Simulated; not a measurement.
## Which arrangement of a defect in antifluorite Be2C is lowest?

Calculated with an electronic-structure code (density functional theory, PAW, plane waves); no spin–orbit coupling unless a column names it. Supercell Be63ZnC31, charge 0, a = 8.621 Å, b = 8.621 Å, c = 8.621 Å, α = 90.00°, β = 90.00°, γ = 90.00°, the single k point (¼, ¼, ¼) without its symmetry partners. All starts hold the same atoms, so total energies compare directly. Each was relaxed with PBEsol in a fixed cell.

Starts (places in fractions of the cell):
- start 1: Zn started on a Be site and a C vacancy, 4.70 Å apart on the ideal sites at (0.375, 0.625, 0.625; 0.000, 0.000, 0.500)
- start 2: Zn started on a Be site and a C vacancy, 1.87 Å apart on the ideal sites at (0.375, 0.625, 0.625; 0.500, 0.500, 0.500)
- start 3: Zn started on a Be site and a C vacancy, 3.57 Å apart on the ideal sites at (0.375, 0.625, 0.625; 0.000, 0.500, 0.500)
- start 4: Zn started on a Be site and a C vacancy, 5.60 Å apart on the ideal sites at (0.375, 0.625, 0.625; 0.000, 0.000, 0.000)

Which start is likely to end lowest, and by about how much?

PBEsol: start 2, by 1.44 eV over the next.

| start | PBEsol energy above the lowest (eV) | moment (μB; PBEsol) | nearest atoms at the end (Å) |
| --- | --- | --- | --- |
| start 1 | 1.44 | 0.0 | C 1.99, C 1.99, C 1.99, C 2.00 |
| start 2 | 0.00 | 0.0 | Be 2.09, Be 2.09, Be 2.10, C 2.24 |
| start 3 | 1.61 | 0.0 | C 1.97, C 1.98, C 1.99, C 1.99 |
| start 4 | 1.58 | 0.0 | C 1.98, C 1.98, C 1.98, C 1.99 |

By PBEsol the Boltzmann weight of the second against the lowest is about 6e-08 at 1000 K, before site counts and vibrations. By PBEsol, against the pair started farthest apart (start 4), the nearest (start 2) lies 1.58 eV lower; the far pair isn't yet free of its partner and images.

Nearest atoms count from the first placed atom, else from the first vacant site. Each end is a point of small forces, not tested as a minimum, and a lower structure may exist that no start reached.

Run times: 4 timed runs behind this (PBEsol relaxation; inputs of 95 atoms) needed 74 to 91 s of wall time each, on 7 threads of Arm Neoverse V2. Launch command: `dft run in.yaml --threads 7 --pin off --max-ram 13300MiB --runs-dir r --events-out ev --progress --plain`. The hosts were shared, so the times are rough. The program was a development build.
